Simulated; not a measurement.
# TiSe (NiAs type): response to moved atoms and strain

Aim: move atoms of TiSe (NiAs type) or strain its cell, and read the forces, the stress and the rise in energy. This structure was made by substitution into a known type, so it needn't be the compound's stable form.

Computed with an electronic-structure code (DFT PBE, scalar-relativistic, plane waves, PAW, unless a step's input says otherwise).

4 further runs of the same task are left out: 4 that didn't finish. Runs told in other sessions of the task aren't counted.

**1. The structure to begin with**

It takes space group P6_3/mmc (No. 194, hexagonal). Conventional cell: a = 3.416 Å, b = 3.416 Å, c = 6.823 Å, α = 90.00°, β = 90.00°, γ = 120.00°. Around Ti (site symmetry -3m) lie 6 Se at 2.61 Å. Se (site symmetry -6m2) has 6 Ti at 2.61 Å in its first shell of neighbours.

Coordinates:

```
Ti Se
1.0
     3.41589    0.00000    0.00000
    -1.70795    2.95825    0.00000
     0.00000    0.00000    6.82258
Ti Se
2 2
Direct
  0.00000 0.00000 0.00000
  0.00000 0.00000 0.50000
  0.33333 0.66667 0.25000
  0.66667 0.33333 0.75000
```

This cell comes from an earlier session at PBE: 17.236 Å³/atom at 0.00 GPa, on a 12×12×6 mesh.

The changes: atom 3 (Se) moved 0.02 Å along y; atom 4 (Se) moved 0.02 Å along y; strain e1 = -0.01, atoms carried along; strain e3 = -0.01, atoms carried along.

**2. Atom 3 (Se) moved 0.02 Å along y**

The input, input.yaml:

```yaml
crystal:
  lattice:
    - [3.4158915767, 0.0, 0.0]
    - [-1.7079457883, 2.958248882, 0.0]
    - [0.0, 0.0, 6.8225809747]
  atoms:
    - { symbol: Ti, position: [0.0, 0.0, 0.0], spin: 0.05 }
    - { symbol: Ti, position: [0.0, 0.0, 0.5], spin: 0.05 }
    - { symbol: Se, position: [0.3367137115, 0.673427423, 0.25] }
    - { symbol: Se, position: [0.6666666667, 0.3333333333, 0.75] }
basis:
  ecutwfc: 420
  ecutrho_ratio: 4
kpoints:
  mp_grid: { grid: [12, 12, 6] }
hamiltonian:
  xc: pbe
scf:
  occupations: { method: gaussian, width: 0.05 }
  lower_state_search: "off"
output:
  forces: true
  stress: true
  eigenvalues: true
  populations: true
  write_density: true
  write_potential: true
  elf: true
  volumetric_format: npy
magnetization:
  spin_polarized: true
checkpoint:
  read: start.run
  write: ck
  compress: false
  write_wavefunctions: false
  write_every: 100000
```

start.run holds the converged state of the cell before the atoms were moved.

Run with:

```bash
$ dft run input.yaml --threads 2 --pin off --max-ram 2662MiB --backend cpu --events-out ev --progress --plain --runs-dir out
```

After this run come: Atom 4 (Se) moved 0.02 Å along y; Strain e1 = -0.01, atoms carried along; Strain e3 = -0.01, atoms carried along.

What does the calculation give? Wanted: for each run, change; change of free energy; largest force; largest change of stress.

As calculated:

| change | change of free energy (meV/atom) | largest force (eV/Å) | largest change of stress (GPa) |
| --- | --- | --- | --- |
| atom 3 (Se) moved 0.02 Å along y | 0.34 | 0.137 | 0.21 |
| atom 4 (Se) moved 0.02 Å along y | 0.35 | 0.142 | 0.22 |
| strain e1 = -0.01, atoms carried along | 0.91 | 0.047 | 1.74 |
| strain e3 = -0.01, atoms carried along | 1.28 | 0.000 | 2.41 |

Moving atom 3 by 0.02 Å meets a restoring force of 0.137 eV/Å along the move, a force constant of about 6.8 eV/Å². Moving atom 4 by 0.02 Å meets a restoring force of 0.142 eV/Å along the move, a force constant of about 7.1 eV/Å². The strain e1 = -0.01 changes that stress component by +1.74 GPa (compression positive), a ratio of 174 GPa; that is a secant over a finite strain with the atoms carried along, not the elastic constant. The strain e3 = -0.01 changes that stress component by +2.41 GPa (compression positive), a ratio of 241 GPa; that is a secant over a finite strain with the atoms carried along, not the elastic constant. No change lowers the energy by more than 0.5 meV/atom; other distortions weren't tried. A run loses the moments it was seeded with; other starts can end magnetic.

Time and hardware: 5 timed runs behind this (inputs of 4 atoms) needed 11 to 42 s of wall time each (median 28 s), on 2 threads of Arm Neoverse V2. The hosts were shared, and the program was a development build.
